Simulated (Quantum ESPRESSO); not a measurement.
The system is LiTiO2.

```
Li Ti O
1.0
     2.97658    1.71853   10.80612
    -1.48829    0.85926    5.40306
     0.00000   -1.71853    5.40306
Li Ti O
2 2 4
Direct
  0.25000 0.50000 0.50000
  0.75000 0.50000 0.50000
  0.00000 0.00000 0.00000
  0.50000 0.00000 0.00000
  0.13335 0.26670 0.26670
  0.36665 0.73330 0.73330
  0.63335 0.26670 0.26670
  0.86665 0.73330 0.73330
```

The cell comes from a database or a generator and needn't be the stable form of this composition.

Program: Quantum ESPRESSO 7.5. Alike in all runs: task single point; potentials or basis PseudoDojo 0.5 SR PBE standard; spin collinear, antiferromagnetic start; Ti d U = 3 eV; cell as given; k mesh 2 × 4 × 4; cutoff (eV) 1143; smearing gaussian 0.05 eV; the mesh is coarse, so values aren't converged.

Q: Order these runs on this cell by their pressure, lowest first.
A. level PBE+U
B. level RPBE+U
C. level PW91+U
D. level PBEsol+U
E. level LDA+U; form of the LDA correlation PZ81

A: E (-6.5 GPa), D (-1.8 GPa), A (4.4 GPa), C (7.0 GPa), B (10.9 GPa).

Caveats: all runs use coarse meshes; the potentials were made for another functional, which shifts forces and pressure (some runs).

Wall-clock times with 8 atoms in the input: PW91+U single point, 5.3 min; RPBE+U single point, 6.3 min; PBEsol+U single point, 6.4 min; LDA+U single point, 8.9 min; PBE+U single point, 11 min. They ran on 2 MPI ranks of Arm Neoverse V1. This isn't a like-for-like benchmark. The hosts were shared, so the times are rough.
